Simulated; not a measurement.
The calculation used an electronic-structure code, DFT PBE, scalar-relativistic, plane waves, PAW. Settings: cutoff 420 eV, Γ-centred meshes spaced at most about 0.3 Å⁻¹, and about 0.25 Å⁻¹ or finer for metals (2π included), Gaussian smearing. No spin polarisation in the final relaxations.

These are static total energies at zero pressure. All come from trial cells, and lower structures may exist.

Task: Which of these relaxed structures of HfSiF is the lowest in energy?
1.

```xyz
3
Lattice="3.8084 0.0000 0.0000 0.0000 3.8084 0.0000 0.0000 0.0000 4.1574" Properties=species:S:1:pos:R:3 pbc="T T T"
Hf    0.0000    0.0000    0.0000
Si    1.9042    1.9042    0.0000
F     0.0000    0.0000    2.0787
```

2.

```xyz
6
Lattice="3.7350 0.0000 0.0000 -1.8675 3.2346 0.0000 0.0000 0.0000 8.0839" Properties=species:S:1:pos:R:3 pbc="T T T"
Hf    0.0000    0.0000    4.6421
Hf    0.0000    0.0000    0.6001
Si    1.8675    1.0782    6.6903
Si    0.0000    2.1564    2.6483
F     0.0000    2.1564    5.1976
F     1.8675    1.0782    1.1556
```

3.

```xyz
3
Lattice="2.9684 0.0000 0.0000 -1.4842 2.5707 0.0000 0.0000 0.0000 8.2613" Properties=species:S:1:pos:R:3 pbc="T T T"
Hf    0.0000    0.0000    0.9909
Si    0.0000    0.0000    3.6385
F     1.4842    0.8569    7.7764
```

4.

```xyz
6
Lattice="3.3938 0.0000 0.0000 0.0000 3.3938 0.0000 0.0000 0.0000 7.4423" Properties=species:S:1:pos:R:3 pbc="T T T"
Hf    0.0000    1.6969    2.0854
Hf    1.6969    0.0000    5.3569
Si    1.6969    0.0000    0.6523
Si    0.0000    1.6969    6.7900
F     0.0000    0.0000    3.7212
F     1.6969    1.6969    3.7212
```

Result: 4. It has space group P4/nmm (No. 129); the next, 1, with space group P4/mmm (No. 123), lies 282 meV/atom higher. The shortest distance is 2.36 Å (Hf–F) in the lowest and 2.08 Å (Hf–F) in the next.

Weakly bound directions are ill-defined at this level, which has no dispersion term (P3m1), and this can change margins and order among such cells. Spin–orbit coupling, which can matter for Hf, is left out. In P4/mmm, P3m1 an odd number of electrons in the primitive cell allows no gap without spin; a larger cell or a magnetic state could open one. A magnetic state wasn't ruled out in cells without spin, among them P4/mmm, P3m1. With atoms moved at random, P4/mmm came back. Other cells relaxed within their symmetry can be saddle points. Some candidate types were left out of the draw beforehand, so a known form may be missing.

Time and hardware: 4 of the runs behind this (PBE cell relaxation; inputs of 3 to 6 atoms) took 77 s to 6.1 min of wall time each, on one thread of Intel Xeon at 2.7 GHz. Launch command: `dft run input.yaml --threads 1 --pin off --max-ram 2560MiB --backend cpu --events-out ev --progress --plain --runs-dir out`. The hosts were shared, so the times are rough. The program was a development build.
